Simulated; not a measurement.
## Where the states of MgSe lie

```
Mg Se
1.0
     5.18787    0.00000    0.00000
     0.00000    5.18787    0.00000
     0.00000    0.00000    5.09646
Mg Se
2 2
Cartesian
  0.0000 2.5939 -0.0032
  2.5939 0.0000 5.0996
  0.0000 0.0000 0.0000
  2.5939 2.5939 0.0000
```

The structure comes from a relaxation in the same program, started in the PbO type, and has space group P4/nmm. Whether it is a known phase or the ground state wasn't checked.

The calculation used DFT, r2SCAN, all-electron LAPW, scalar-relativistic.

Sampling and basis: a Γ-centred 8×8×6 k mesh, Fermi–Dirac smearing of 0.03 eV, basis error target 1 meV/atom, no spin polarisation.

States per eV and cell, averaged over 0.4 eV, from -4.6 to 3.6 eV, with energies (bin centres) from the valence-band top; empty bins are left out. The partial columns, the largest 3 alone, are projections on Löwdin-orthogonalised atomic shells (those that the program's projection atoms carry: the occupied ones and, for some elements, an empty d or f shell; other empty shells have no column), summed over atoms of an element. Weights on diffuse s and p shells depend on that basis and aren't pure angular character.

| E (eV) | total | Se 4p | Mg 3s | Se 4s |
| --- | --- | --- | --- | --- |
| -4.5 | 0.74 | 0.55 | 0.18 | 0.00 |
| -4.1 | 1.92 | 1.49 | 0.38 | 0.02 |
| -3.7 | 2.59 | 2.16 | 0.36 | 0.04 |
| -3.3 | 2.52 | 2.16 | 0.26 | 0.06 |
| -2.9 | 2.22 | 1.95 | 0.16 | 0.06 |
| -2.5 | 0.17 | 0.15 | 0.01 | 0.00 |
| -2.1 | 2.94 | 2.63 | 0.14 | 0.07 |
| -1.7 | 3.12 | 2.91 | 0.06 | 0.03 |
| -1.3 | 4.12 | 3.92 | 0.04 | 0.02 |
| -0.9 | 5.21 | 5.04 | 0.03 | 0.02 |
| -0.5 | 3.89 | 3.81 | 0.01 | 0.00 |
| -0.1 | 0.56 | 0.55 | 0.00 | 0.00 |
| 1.9 | 0.00 | 0.00 | 0.00 | 0.00 |
| 2.3 | 0.28 | 0.01 | 0.25 | 0.01 |
| 2.7 | 0.61 | 0.04 | 0.49 | 0.03 |
| 3.1 | 0.97 | 0.08 | 0.60 | 0.05 |
| 3.5 | 1.97 | 0.14 | 0.80 | 0.07 |

Problem. Which of the resolved shells contributes most in the top eV of the valence band?

Solution. Se 4p, with 97 % of all states there; Mg 3s follows with 0 %.

Timing: the run behind this (4 atoms in its input) took 1.8 min of wall time on one thread of Arm Neoverse V1, with a peak memory of 0.67 GiB. The command was `dft run input.yaml --threads 1 --pin off --max-ram 3072MiB --backend cpu --events-out ev --progress --plain --runs-dir out`. The host was shared, and the program was a development build.
